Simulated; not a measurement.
**Structure search: one Ta2Ge5Mo candidate**

All numbers below come from DFT PBE, scalar-relativistic, plane waves, PAW. Cutoff 420 eV, Gaussian smearing, Γ-centred meshes. Cell and atoms relax first on a coarse mesh, the cell is then made exact in the group found at 0.06 to 0.08 Å, and last on a converged mesh; the steps can't lower the symmetry of their start. A test start found moments, so the last steps have collinear spin.

Recipe of this trial structure of Ta2Ge5Mo: random cell by space group and Wyckoff sites (Fmmm, No. 69). Its size is a rough estimate.

```
CELL_PARAMETERS angstrom
0.00000 3.96179 5.96960
3.30472 0.00000 5.96960
3.30472 3.96179 0.00000
ATOMIC_POSITIONS crystal
Ta 0.80638 0.80638 0.19362
Ta 0.19362 0.19362 0.80638
Ge 0.15936 0.54802 0.45198
Ge 0.45198 0.84064 0.15936
Ge 0.84064 0.45198 0.54802
Ge 0.54802 0.15936 0.84064
Ge 0.00000 0.00000 0.00000
Mo 0.50000 0.50000 0.50000
```

Formation energies are uncorrected and refer to the elements' standard structures at the same level.

Problem. Describe the relaxed structure.

Solution. The symmetry stays Fmmm (No. 69). The volume per atom shrinks by 5.0 %, from 19.5 to 18.6 Å³. The shortest distance goes from 2.31 Å (Ta–Ge) to 2.44 Å (Ge–Mo). Conventional cell: a = 4.888 Å, b = 8.621 Å, c = 14.089 Å. Around Ta lie 1 Ge at 2.54 Å, 8 Ge at 2.73–2.88 Å, 2 Ta at 3.14 Å and 2 Mo at 3.53 Å; around Ge on a site of symmetry m lie 1 Mo at 2.66 Å, 4 Ta at 2.73–2.88 Å and 4 Ge at 2.80–2.96 Å; Ge on a site of symmetry mmm is surrounded by 2 Mo at 2.44 Å and 2 Ta at 2.54 Å; around Mo lie 2 Ge at 2.44 Å, 4 Ge at 2.66 Å and 4 Ta at 3.53 Å.

```
Ta Ge Mo
1.0
     0.00000    4.31074    7.04438
     2.44422    0.00000    7.04438
     2.44422    4.31074    0.00000
Ta Ge Mo
2 5 1
Direct
  0.81970 0.81970 0.18030
  0.18030 0.18030 0.81970
  0.17181 0.51457 0.48543
  0.48543 0.82819 0.17181
  0.82819 0.48543 0.51457
  0.51457 0.17181 0.82819
  0.00000 0.00000 0.00000
  0.50000 0.50000 0.50000
```

Problem. Give its energy and gap.

Solution. The formation energy is +0.16 eV/atom, the gap on the 8×8×8 mesh of the 8-atom cell is 0 eV (a metal) and the net moment per atom is 0.17 μB. The moment by site is Mo 0.8 μB.

A positive value: parting into the elements would lower its energy.

The last run used collinear spin and Gaussian smearing of 0.10 eV. These runs have no spin–orbit coupling, which can matter for Ta. The magnetic state reached may not be the lowest. Symmetry constrained the relaxation, so the result can be a saddle point. Another cell of the same search, in P4/mmm, lies 244 meV/atom lower, so this cell isn't the stable form at this level. Site moments count only spheres around the atoms; the net moment includes the space between them.

Wall time of the runs with 8 atoms in the input, where recorded: PBE single point, 46 s; PBE cell relaxation (3 runs), 2.8 to 21 min each. They ran on one thread of Intel Xeon Platinum 8259CL (Skylake/Cascade Lake). Launch command: `dft run input.yaml --threads 1 --pin off --max-ram 2560MiB --backend cpu --events-out ev --progress --plain --runs-dir out`. The times give a sense of scale, and aren't a controlled comparison. The hosts were shared, so the times are rough. The program was a development build.
